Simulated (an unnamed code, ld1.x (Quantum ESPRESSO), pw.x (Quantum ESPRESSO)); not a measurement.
Equation-of-state test of one TM potential (Ra (Z = 88))

- Element: Ra (Z = 88)
- Generator: ld1.x (Quantum ESPRESSO) 7.5
- Type: norm-conserving Troullier–Martins (Kleinman–Bylander form)
- Functional: PBE
- Relativity: scalar-relativistic
- Frozen core: [Rn]
- Valence charge: 2
- Reference configuration: 6d0 7s1.5 7p0.5
- Partial waves: 7p (bound): rc 5.08 bohr; 6d (bound, empty): rc 5.08 bohr; 7s (bound): rc 4.00 bohr
- Local potential: the s channel
- Core correction: none

Atomic tests: cutoffs needed: 6 Ry and 6 Ry (the cutoffs (Ry, on a coarse ladder) from which the occupation-weighted sum of valence levels, in a spherical-Bessel basis at the reference potential, stays within 10 and 1 mRy of its value at 400 Ry); ghost test: no extra level below or beside the all-electron valence levels (p, d, s, f tested) (spherical-Bessel basis up to 400 Ry, 20 bohr box); largest excitation error: +193 meV (all-electron minus pseudo) for 6d1 7s0 7p0, out of 7 test configurations.

Crystal test: bcc Ra in pw.x 7.5, no spin, 9³ k-points, Fermi–Dirac smearing 0.01 Ry, cutoffs 35/140 Ry. The lattice is a test structure that the element need not adopt, and mesh and smearing are coarse.

pw.x input:

```
&control
  calculation='scf', prefix='x', pseudo_dir='./', outdir='./tmp', tstress=.true., disk_io='none'
/
&system
  ibrav=0, nat=1, ntyp=1, ecutwfc=35, ecutrho=140, nbnd=8,
  occupations='smearing', smearing='fd', degauss=0.01
/
&electrons
  conv_thr=1e-09, mixing_beta=0.4, electron_maxstep=70
/
ATOMIC_SPECIES
Ra 1.0 Ra.UPF
CELL_PARAMETERS angstrom
  -2.57420247 2.57420247 2.57420247
  2.57420247 -2.57420247 2.57420247
  2.57420247 2.57420247 -2.57420247
ATOMIC_POSITIONS crystal
Ra 0.0000 0.0000 0.0000
K_POINTS automatic
9 9 9 0 0 0
```

```bash
pw.x < Ra.scf.in > Ra.scf.out
```

Task: How does the run end?

Result: It converges; the pressure is 0.15 GPa against 0.34 GPa from all-electron LAPW. The largest radius (5.08 bohr) exceeds half the bond length (4.21 bohr), so the spheres overlap, which is one possible source of error among others. This is a poor potential for the solid. The log shows:

```
     number of Kohn-Sham states=            8
     kinetic-energy cutoff     =      35.0000  Ry
     charge density cutoff     =     140.0000  Ry
     scf convergence threshold =      1.0E-09
     Exchange-correlation= PBE
     number of k points=    35  Fermi-Dirac smearing, width (Ry)=  0.0100
     iteration #  1     ecut=    35.00 Ry     beta= 0.40
     total energy              =      -1.20927524 Ry
     estimated scf accuracy    <       0.00028984 Ry
     iteration #  2     ecut=    35.00 Ry     beta= 0.40
     negative rho (up, down):  2.153E-07 0.000E+00
     total energy              =      -1.20972031 Ry
     estimated scf accuracy    <       0.00013352 Ry
     iteration #  3     ecut=    35.00 Ry     beta= 0.40
     total energy              =      -1.20979269 Ry
     estimated scf accuracy    <       0.00000071 Ry
     iteration #  4     ecut=    35.00 Ry     beta= 0.40
     total energy              =      -1.20979311 Ry
     estimated scf accuracy    <       0.00000023 Ry
     iteration #  5     ecut=    35.00 Ry     beta= 0.40
     total energy              =      -1.20979329 Ry
     estimated scf accuracy    <          3.4E-09 Ry
     iteration #  6     ecut=    35.00 Ry     beta= 0.40
     total energy              =      -1.20979330 Ry
     estimated scf accuracy    <          1.5E-09 Ry
     iteration #  7     ecut=    35.00 Ry     beta= 0.40
     the Fermi energy is     1.6574 ev
!    total energy              =      -1.20979330 Ry
     estimated scf accuracy    <          2.5E-11 Ry
     smearing contrib. (-TS)   =      -0.00527932 Ry
     The total energy is F=E-TS. E is the sum of the following terms:
     one-electron contribution =       0.90701182 Ry
     hartree contribution      =       0.00368486 Ry
     xc contribution           =      -0.61898066 Ry
     ewald contribution        =      -1.49622999 Ry
     convergence has been achieved in   7 iterations
          total   stress  (Ry/bohr**3)                   (kbar)     P=        1.47
     Message from routine punch:
     Nothing written, as per user request (disk_io='none')
```

One of the runs behind this needed 1.7 s on one thread of Arm Neoverse V2. The machine was shared, so the time is rough.
